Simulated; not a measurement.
**NiS2: the cell at several levels of theory**

The task here is to estimate one member of a computed series from the others.

Code: an electronic-structure code. PAW datasets, plane waves, zero pressure. The calculation is spin-unpolarised, and the structure need not be a phase that has been made.

### Starting point

In-plane lattice: a = 3.030 Å, b = 3.030 Å, γ = 120.0°; thickness between the outer nuclei 2.96 Å. Near Ni stand 6 S at 2.29 Å; near S stand 3 Ni at 2.29 Å.

Coordinates:

```xyz
3
Lattice="3.0299 0.0000 0.0000 -1.5150 2.6240 0.0000 0.0000 0.0000 18.0000" Properties=species:S:1:pos:R:3 pbc="T T F"
Ni    0.0000    1.7493    9.0000
S     1.5150    0.8747   10.4792
S     1.5150    0.8747    7.5208
```
The sheet repeats along a and b alone.

Set-up of the first run:

The input, input.yaml:

```yaml
crystal:
  lattice:
    - [3.02993933, 0.0, 0.0]
    - [-1.514969665, 2.6240044317, 0.0]
    - [0.0, 0.0, 18.0]
  atoms:
    - { symbol: Ni, position: [0.3333333333, 0.6666666667, 0.5] }
    - { symbol: S, position: [0.6666666667, 0.3333333333, 0.5821768322] }
    - { symbol: S, position: [0.6666666667, 0.3333333333, 0.4178231678] }
  periodic: [true, true, false]
kpoints:
  mp_grid: { grid: [12, 12, 1] }
hamiltonian:
  xc: pbe
scf:
  occupations: { method: fermi_dirac, width: 0.02 }
relax:
  f_tol: 0.005
  cell: {}
```

Steps of the session up to this table: Relaxation with PBE; Relaxation with r2SCAN; Relaxing with PBEsol; Relaxation with LDA; HSE06: cell and atoms.

One of the session's tables, all rows but one given; the rest of the session is left out.

It belongs to the step «The cells side by side». 

| level | a (Å) | area (Å²/atom) |
| --- | --- | --- |
| PBE | 3.536 | 3.610 |
| r2SCAN | ? | ? |
| PBEsol | 3.463 | 3.462 |
| LDA | 3.409 | 3.355 |
| HSE06 | 3.507 | 3.551 |

**Question.** Estimate the row for r2SCAN.

**Answer.** a (Å): 3.505; area (Å²/atom): 3.547. In the column «a (Å)» it lies between PBEsol (3.463) and HSE06 (3.507).

What this shows: From the start to the first minimum the area moved by +36.2 %. The area runs from LDA (least) to PBE (most), a spread of 7.6 %, or 3.7 % in length if all axes shared it alike. The meshes differ: PBE 12×12×1, r2SCAN 12×12×1, PBEsol 12×12×1, LDA 12×12×1, HSE06 6×6×1.

Limits of these values: Warnings in the runs' records: band table not solved further, xc potential rough in thin density, slab cell height set, filled band counts differ across k points.

Wall time of the runs with 3 atoms in the input: PBEsol relaxation, 12 s; LDA relaxation, 13 s; r2SCAN relaxation, 17 s; PBE relaxation, 28 s; HSE06 relaxation, 1.7 min. They ran on one NVIDIA H100 GPU, with 2 threads of AMD EPYC 7R13 (Zen 3). Each time covers all that its run computed. The hosts were shared with other jobs. The program was a development build.
